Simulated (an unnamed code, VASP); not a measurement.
## ZrS2: VASP beside the unnamed code

Contents of POSCAR:

```
ZrS2
1.0
    4.2754000000      0.0000000000      0.0000000000
   -2.1377000000      3.7026100000      0.0000000000
    0.0000000000      0.0000000000      3.6090000000
Zr S
1 2
Direct
    0.6666700000      0.3333300000      0.5000000000
    0.0000000000      0.0000000000      0.5000000000
    0.3333300000      0.6666700000      0.0000000000
```

File INCAR.step1:

```
SYSTEM = ZrS2
PREC = Accurate
ENCUT = 520
EDIFF = 1E-5
ISMEAR = -1
SIGMA = 0.05
LREAL = .False.
LASPH = .True.
NELM = 80
ALGO = Normal
ISIF = 2
LWAVE = .True.
GGA = PE
```

The input INCAR.step2:

```
SYSTEM = ZrS2
PREC = Accurate
ENCUT = 520
EDIFF = 1E-7
ISMEAR = -1
SIGMA = 0.05
LREAL = .False.
LASPH = .True.
NELM = 80
ALGO = Normal
ISIF = 2
LWAVE = .False.
LCHARG = .False.
GGA = PE
LHFCALC = .True.
HFSCREEN = 0.4
AEXX = 0.25
PRECFOCK = Fast
ISTART = 1
```

KPOINTS

```
Automatic mesh
0
Gamma
  4 4 4
  0 0 0
```

The input input.yaml:

```yaml
crystal:
  lattice:
    - [4.2754, 0.0, 0.0]
    - [-2.1377, 3.70261, 0.0]
    - [0.0, 0.0, 3.609]
  atoms:
    - { symbol: Zr, position: [0.66667, 0.33333, 0.5] }
    - { symbol: S, position: [0.0, 0.0, 0.5] }
    - { symbol: S, position: [0.33333, 0.66667, 0.0] }
hamiltonian:
  xc: { exchange: pbe, correlation: pbe, exx: { coeff: 0.25, omega: 0.4 } }
  pseudopotentials: { kind: paw }
kpoints:
  mp_grid: { grid: [4, 4, 4] }
scf:
  occupations: { method: fermi_dirac, width: 0.05 }
output:
  forces: true
  stress: true
  eigenvalues: true
```

The cell was built by a generator and needn't be a form met in nature.

Alike in both runs: task single point; functional HSE(alpha, omega); k mesh 4 × 4 × 4; occupations fermi-dirac, width 0.05 eV; no spin polarisation.

```csv
,VASP,unnamed code
version,VASP 6.6.1,unnamed code
potentials or method,"VASP PAW PBE potentials, release 64 (Zr_sv, S)",unnamed-code PAW
plane-wave cutoff (eV),520,420
valence electrons in the cell,24,24
```

```csv
,VASP,unnamed code,unnamed code less VASP
gap on the k mesh at the Fermi level (eV),0.31,0.30,-0.005
least direct gap on the mesh (eV),0.31,0.30,-0.005
pressure (GPa),-1.8,-1.6,+0.15
largest component of the traceless stress (GPa),2.79,2.76,-0.034
```

The functional is the same, so the differences come from potentials, cutoffs and numerics.

Caveats: the k mesh is coarse (spacing up to 0.44 Å⁻¹), so the values aren't converged, least of all with exact exchange; the PAW data sets were made with another functional, which shifts forces and pressure a little (VASP); the PAW data sets come from PBE, with cores solved anew for the run's functional, which leaves a small shift of forces and pressure (unnamed code); the thresholds are loose for stress (unnamed code). A k mesh can miss the band edges.

Time and hardware:

|  | VASP | unnamed code |
| --- | --- | --- |
| wall time | not given | 17 s |
| run on | 1 core | 2 threads |
| processor | AMD EPYC 9R45 (Zen 5) | AMD EPYC 7R13 (Zen 3) |
| GPUs | none | 1 NVIDIA H100 GPU |
| launch command | `mpirun -np 1 vasp_std > vasp.out` | not recorded |

Each run was timed once on a host shared with other jobs, which can slow it. A run may also have computed things that aren't shown. The unnamed code was a development build.
